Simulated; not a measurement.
## Stability checks on a candidate for ZrTi2C3

The structure comes from a generated guess, relaxed at this level; another structure or a mixture of phases may lie lower.

The calculation used DFT PBE, scalar-relativistic, plane waves, PAW. The final run on the 6-atom cell used 420 eV, a Γ-centred 16×16×16 mesh, 0.10 eV smearing and no spin polarisation.

```yaml
crystal:
  lattice:
    - [-1.58780, 1.58780, 6.68661]
    - [1.58780, -1.58780, 6.68661]
    - [1.58780, 1.58780, -6.68661]
  atoms:
    - { symbol: Zr, position: [0.00000, 0.00000, 0.00000] }
    - { symbol: Ti, position: [0.67046, 0.67046, 0.00000] }
    - { symbol: Ti, position: [0.32954, 0.32954, 0.00000] }
    - { symbol: C, position: [0.82791, 0.82791, 0.00000] }
    - { symbol: C, position: [0.50000, 0.50000, 0.00000] }
    - { symbol: C, position: [0.17209, 0.17209, 0.00000] }
```

Formation energies are uncorrected and refer to the elements' standard structures at the same level.

Task: These tests were run: energy against the elements; random kick, then relaxation without symmetry; phonons at Γ. What do they show?

Result:

```tsv
test	result
energy against the elements	−0.76 eV/atom
random kick, then relaxation without symmetry	returns
phonons at Γ	lowest optical mode 203 cm⁻¹
```

It fails none of these tests. Whether a mixture of other phases lies lower isn't tested here. Phonons away from Γ weren't computed.

The reference form of C is held partly by dispersion forces, which this level lacks. The kick test ran on a coarse mesh. The run for the phonons used a 16×16×16 k mesh and Fermi–Dirac smearing of 0.15 eV.

Wall time of the runs, where recorded: PBE single point (2 runs, 6 atoms), 1.1 to 4.2 s each; PBE cell relaxation (6 atoms), 11 s; PBE phonon run, 4.7 min. They ran on 4 threads of Intel Xeon 6975P-C (Granite Rapids). Launch command: `dft run input.yaml --threads 4 --pin off --max-ram 8192MiB --backend cpu --events-out ev --progress --plain --runs-dir out`. The times give a sense of scale, and aren't a controlled comparison. The hosts were shared, and the program was a development build.
